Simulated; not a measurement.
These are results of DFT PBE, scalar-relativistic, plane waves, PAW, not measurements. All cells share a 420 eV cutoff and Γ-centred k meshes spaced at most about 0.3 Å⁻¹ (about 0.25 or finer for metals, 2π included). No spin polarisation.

Temperature and zero-point effects are left out.

Question: Order these relaxed structures of Ti6Ge by energy, lowest first, with the energy over the lowest of them.
A.

```
Ti Ge
1.0
    -3.23976    3.23976    3.01877
     3.23976   -3.23976    3.01877
     3.23976    3.23976   -3.01877
Ti Ge
6 1
Direct
  0.50000 0.50000 0.50000
  0.00000 0.00000 0.50000
  0.50000 0.00000 0.00000
  0.00000 0.50000 0.00000
  0.50000 0.00000 0.50000
  0.00000 0.50000 0.50000
  0.00000 0.00000 0.00000
```

B.

```
Ti Ge
1.0
     0.00000    3.96456    3.96456
     3.96456    0.00000    3.96456
     3.96456    3.96456    0.00000
Ti Ge
6 1
Direct
  0.50000 0.00000 0.00000
  0.00000 0.50000 0.50000
  0.00000 0.50000 0.00000
  0.50000 0.00000 0.50000
  0.00000 0.00000 0.50000
  0.50000 0.50000 0.00000
  0.00000 0.00000 0.00000
```

C.

```
Ti Ge
1.0
     5.38603    0.00000    0.00000
    -2.69302    4.66444    0.00000
     0.00000    0.00000    4.74071
Ti Ge
6 1
Direct
  0.51650 0.00000 0.50000
  0.00000 0.51650 0.50000
  0.48350 0.48350 0.50000
  0.32361 0.00000 0.00000
  0.00000 0.32361 0.00000
  0.67639 0.67639 0.00000
  0.00000 0.00000 0.50000
```

Answer: C (0 meV/atom), B (58 meV/atom), A (83 meV/atom). Forms: C P-62m; B Fm-3m; A I4/mmm. Counting Ti atoms around Ge (those within 1.25 times the shortest such distance or 1.15 times the sum of covalent radii; a plus sign parts nearer from farther groups): C has Ge 12; B has Ge 12; A has Ge 8+4. All come from invented guesses.

The k mesh leaves some 4 meV/atom of noise in the energy of each metallic cell. Cells relaxed within their symmetry can be saddle points. Some candidate types were left out of the draw beforehand, so a known form may be missing.
